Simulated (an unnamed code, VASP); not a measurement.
Two plane-wave programs on GaSb

```xyz
2
Lattice="-0.0119 3.0540 3.0540 3.0540 -0.0119 3.0540 3.0540 3.0540 -0.0119" Properties=species:S:1:pos:R:3 pbc="T T T"
Ga   -0.0016   -0.0016   -0.0016
Sb    1.5257    1.5257    1.5257
```

Change from the starting cell: shear_111 strain -0.6%.

Alike in both runs: task single point; functional r2SCAN; k mesh 8 × 8 × 8; occupations fermi-dirac, width 0.02 eV; no spin polarisation.

```csv
,VASP,unnamed code
version,VASP 6.6.1,unnamed code
potentials or method,"VASP PAW PBE potentials, release 64 (Ga_d, Sb)","plane waves, PAW"
plane-wave cutoff (eV),520,500
valence electrons in the cell,18,28
```

|  | VASP | unnamed code | unnamed code less VASP |
| --- | --- | --- | --- |
| pressure (GPa) | 0.4 | 0.3 | -0.10 |
| largest component of the traceless stress (GPa) | 0.17 | 0.17 | -0.001 |

The functional is the same, so the differences come from potentials, cutoffs and numerics. The two sets of potentials don't hold the same shells in valence.

Caveats: the PAW data sets were made with another functional, which shifts forces and pressure a little (VASP). A k mesh can miss the band edges.

Time and hardware:

- unnamed code: 2.7 s of wall time on 4 threads (processor not recorded), started by `dft run input.yaml --threads 4 --pin off --max-ram 3686MiB --backend cpu --events-out ev --progress --plain --runs-dir out`.

Each time is that of a single run on a shared host, so it is rough. A run may also have computed things that aren't shown. The unnamed code was a development build. These times show the scale of the cost.
